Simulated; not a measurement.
Trial structure of MgNi₂Se₃, not yet relaxed:

```
Mg Ni Se
1.0
    -1.92926    1.92926    8.18517
     1.92926   -1.92926    8.18517
     1.92926    1.92926   -8.18517
Mg Ni Se
1 2 3
Direct
  0.50000 0.50000 0.00000
  0.83333 0.83333 0.00000
  0.16667 0.16667 0.00000
  0.00000 0.00000 0.00000
  0.66667 0.66667 0.00000
  0.33333 0.33333 0.00000
```

Level of theory: DFT PBE, scalar-relativistic, plane waves, PAW. Settings: cutoff 420 eV, Γ-centred mesh 6×6×6 on the computed 6-atom cell, Gaussian smearing of 0.10 eV; collinear spin from starting moments 0.0 -2.0 2.0 0.0 0.0 0.0 μB.

The zero of energy is the elements' standard structures at the same level; no fitted shifts are applied.

**Question.** What does a single point on this coarse mesh give?

**Answer.** The pressure is -8.7 GPa (the mean over three directions, positive in compression), the largest force is 0.71 eV/Å, and the energy is −0.27 eV/atom against the elements. The shortest distance is 2.73 Å.

**Question.** How much does it gain on relaxing, and where does it end?

**Answer.** Relaxing gains about 0.14 eV/atom (the start's value is from the coarse mesh, so the gain is rough) in 10 ionic steps and ends at −0.41 eV/atom on the finer mesh. The symmetry stays I4/mmm (No. 139). The volume per atom shrinks by 15.2 %, from 20.3 to 17.2 Å³. The shortest distance goes from 2.73 Å (Mg–Se and Ni–Se) to 2.39 Å (Ni–Se). Conventional cell: a = 3.664 Å, c = 15.392 Å. Around Mg lie 6 Se at 2.59–2.74 Å; Ni has 1 Se at 2.39 Å and 5 Se at 2.57–2.60 Å; Se on a site of symmetry 4/mmm has 2 Ni at 2.57 Å and 4 Mg at 2.59 Å; 1 more site not described.

The last run used a 14×14×14 mesh for its 6-atom cell and Gaussian smearing of 0.10 eV. No Hubbard U is applied to the 3d shell of Ni. The reference form of Se is held partly by dispersion forces, which this level lacks. Trial moments died out on the coarse mesh, so the last step has no spin; another magnetic start might hold. The relaxation can't lower the symmetry of the start. Symmetry constrained the relaxation, so the result can be a saddle point. Another cell of MgNi2Se3 relaxed alike, in P6_3/mmc, lies 55 meV/atom lower, so this cell isn't the stable form at this level.

Wall time of the runs, where recorded: PBE single point (6 atoms), 48 s; PBE cell relaxation (3 runs, 6 to 12 atoms), 2.7 to 3.4 min each. They ran on one thread of Intel Xeon 6975P-C (Granite Rapids). Launch command: `dft run input.yaml --threads 1 --pin off --max-ram 2560MiB --backend cpu --events-out ev --progress --plain --runs-dir out`. This isn't a like-for-like benchmark. The hosts were shared, and the program was a development build.
